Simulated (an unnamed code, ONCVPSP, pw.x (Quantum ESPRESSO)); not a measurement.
**B (Z = 5): does the ONCV potential hold in the solid?**

boron, optimised norm-conserving Vanderbilt (ONCV), made with ONCVPSP 4.0.1.1 (patched build) (PBE, scalar-relativistic). Core [He], reference 2s1.75 2p1.25. Waves: 2s: rc 1.15 bohr, ncon 4, nbas 7, qcut 5.6 1/bohr, 2 projectors, debl 1.9 Ha; 2p: rc 3.80 bohr, ncon 4, nbas 8, qcut 3 1/bohr, 2 projectors, debl 2 Ha; d scattering state at 0.02 Ha: rc 2.95 bohr, ncon 5, nbas 9, qcut 2.9 1/bohr, 2 projectors, debl 2.7 Ha. Local part: polynomial inside 0.85 bohr (lpopt 5, dvloc0 -1 Ha). Core correction: Teter function, fcfact 3.75, rcfact 1.55.

Atomic tests: cutoffs needed: 12 Ha and 17 Ha (the cutoffs (Ha) at which the residual kinetic energy of the hardest occupied pseudo-wave falls to 1 and 0.1 mHa per electron) The cutoffs count occupied waves only; projector 2 of the s channel, the hardest unoccupied one, needs 95 Ha at the loose tolerance.; ghost test: no bound ghost flagged; GHOST(+) flagged for s at 160.4 eV, d at 375.6 eV; largest excitation error: +1029 meV (all-electron minus pseudo) for 2s1 2p0, out of 4 test configurations.

Crystal test: bcc B in pw.x 7.5, no spin, 18³ k-points, Fermi–Dirac smearing 0.01 Ry, cutoffs 50/200 Ry. The lattice is a test structure that the element need not adopt, and mesh and smearing are coarse.

pw.x input:

```
&control
  calculation='scf', prefix='x', pseudo_dir='./', outdir='./tmp', tstress=.true., disk_io='low'
/
&system
  ibrav=0, nat=1, ntyp=1, ecutwfc=50, ecutrho=200, nbnd=8,
  occupations='smearing', smearing='fd', degauss=0.01
/
&electrons
  conv_thr=1e-09, mixing_beta=0.4, electron_maxstep=70
/
ATOMIC_SPECIES
B 1.0 B.UPF
CELL_PARAMETERS angstrom
  -1.15592406 1.15592406 1.15592406
  1.15592406 -1.15592406 1.15592406
  1.15592406 1.15592406 -1.15592406
ATOMIC_POSITIONS crystal
B 0.0000 0.0000 0.0000
K_POINTS automatic
18 18 18 0 0 0
```

```bash
pw.x < B.scf.in > B.scf.out
```

**Question.** How does the run end?

**Answer.** It converges; the pressure is -228.99 GPa against -1.02 GPa from all-electron LAPW. The largest radius (3.80 bohr) exceeds half the bond length (1.89 bohr), so the spheres overlap, which is one possible source of error among others. The pseudo pressure rises with volume over the whole range, a mechanical instability. A pressure error of this size marks a broken potential; the numbers have no physical meaning. The log shows:

```
     lattice parameter (alat)  =       3.7835  a.u.
     unit-cell volume          =      41.6912 (a.u.)^3
     number of electrons       =         3.00
     number of Kohn-Sham states=            8
     kinetic-energy cutoff     =      50.0000  Ry
     charge density cutoff     =     200.0000  Ry
     scf convergence threshold =      1.0E-09
     Exchange-correlation= PBE
     number of k points=   195  Fermi-Dirac smearing, width (Ry)=  0.0100
     iteration #  1     ecut=    50.00 Ry     beta= 0.40
     total energy              =      -5.83101668 Ry
     estimated scf accuracy    <       0.01337204 Ry
     iteration #  2     ecut=    50.00 Ry     beta= 0.40
     total energy              =      -5.82954858 Ry
     estimated scf accuracy    <       0.00448122 Ry
     iteration #  3     ecut=    50.00 Ry     beta= 0.40
     total energy              =      -5.82964769 Ry
     estimated scf accuracy    <       0.00000358 Ry
     iteration #  4     ecut=    50.00 Ry     beta= 0.40
     total energy              =      -5.82965007 Ry
     estimated scf accuracy    <       0.00000031 Ry
     iteration #  5     ecut=    50.00 Ry     beta= 0.40
     total energy              =      -5.82965010 Ry
     estimated scf accuracy    <       0.00000002 Ry
     iteration #  6     ecut=    50.00 Ry     beta= 0.40
     total energy              =      -5.82965011 Ry
     estimated scf accuracy    <          8.2E-09 Ry
     iteration #  7     ecut=    50.00 Ry     beta= 0.40
     the Fermi energy is    12.7915 ev
!    total energy              =      -5.82965011 Ry
     estimated scf accuracy    <          1.3E-10 Ry
     smearing contrib. (-TS)   =      -0.00106566 Ry
     The total energy is F=E-TS. E is the sum of the following terms:
     one-electron contribution =       4.12534229 Ry
     hartree contribution      =       0.00848910 Ry
     xc contribution           =      -2.46529932 Ry
     ewald contribution        =      -7.49711653 Ry
     convergence has been achieved in   7 iterations
          total   stress  (Ry/bohr**3)                   (kbar)     P=    -2289.93
```

One of the runs behind this, made with ONCVPSP, took 5 s of wall time on one thread of Arm Neoverse N1. Command: `oncvpsp.x < B.dat > B.out`. The machine was shared with other jobs, which can slow a run.
